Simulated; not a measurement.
Runs of the program on NbW. Symmetry: Fm-3m, No. 225, cubic system. The conventional cell has a = 5.359 Å, b = 5.359 Å, c = 5.359 Å, α = 90.00°, β = 90.00°, γ = 90.00°. Nb (site symmetry m-3m) is surrounded by 6 W at 2.68 Å. W (site symmetry m-3m) is surrounded by 6 Nb at 2.68 Å. The cell was built by a generator and needn't be a form met in nature.

```tsv
task	level	cell	cutoff (eV)	points for each segment of the path	gap on the mesh (eV)	pressure (GPa)	relaxed volume (Å³/atom)
single point	PBEsol0	as given	420	-	none	-9.2	-
single point	r2SCAN0	as given	500	-	none	(a)	-
relaxation of cell and atoms	HSEsol	relaxed	420	-	none	0.0	18.29
single point	r2SCANh	as given	500	-	none	(d)	-
single point	r2SCAN50	as given	500	-	none	-7.8	-
relaxation of cell and atoms	HF	relaxed	420	-	none	0.0	(c)
relaxation of cell and atoms	PBEsol0	relaxed	420	-	none	0.0	18.27
single point	B3LYP	as given	420	-	none	1.7	-
band structure	HSEsol	as given	420	4	none	-8.9	-
single point	HF	as given	420	-	none	(b)	-
relaxation of cell and atoms	B3LYP	relaxed	420	-	none	0.0	19.42
band structure	HSE06	as given	420	4	none	-5.1	-
```

Alike in all rows: potentials or basis built-in PAW; no spin polarisation; k mesh 5 × 5 × 5; smearing fermi-dirac 0.05 eV; the mesh is coarse, so values aren't converged.

Problem. Estimate the missing entries.

Solution. (a) -6.1; (b) 7.4; (c) 20.02; (d) -4.4.

Caveats: all runs use coarse meshes; the PAW data sets come from PBE, with cores solved anew for the run's functional, which leaves a small shift of forces and pressure; the thresholds are loose for stress (some runs); the plane-wave basis is chosen anew once the cell has moved, so the energies of steps on either side of that aren't comparable (some runs); spin-orbit coupling is left out, which moves the levels of the heavy elements (some runs).

A k mesh can miss the band edges, and the runs leave out spin-orbit coupling on Nb, W.

A gap of «none» marks a metal or a gap under the smearing width.

Timing: 12 timed runs behind this (inputs of 2 atoms) needed 13 s to 2.7 min of wall time each (median 40 s), on 2 threads of various Arm Neoverse and Intel Xeon processors. Of these: PBEsol0 single point, 13 s; B3LYP single point, 19 s; r2SCAN50 single point, 24 s; B3LYP cell relaxation, 59 s; HF cell relaxation, 79 s; HSE06 band structure, 2.7 min. Launch command: `dft run input.yaml --threads 2 --pin off --max-ram 5632MiB --backend cpu --events-out ev --progress --plain --runs-dir out`. The times give a sense of scale, and aren't a controlled comparison. The hosts were shared with other jobs. The program was a development build.
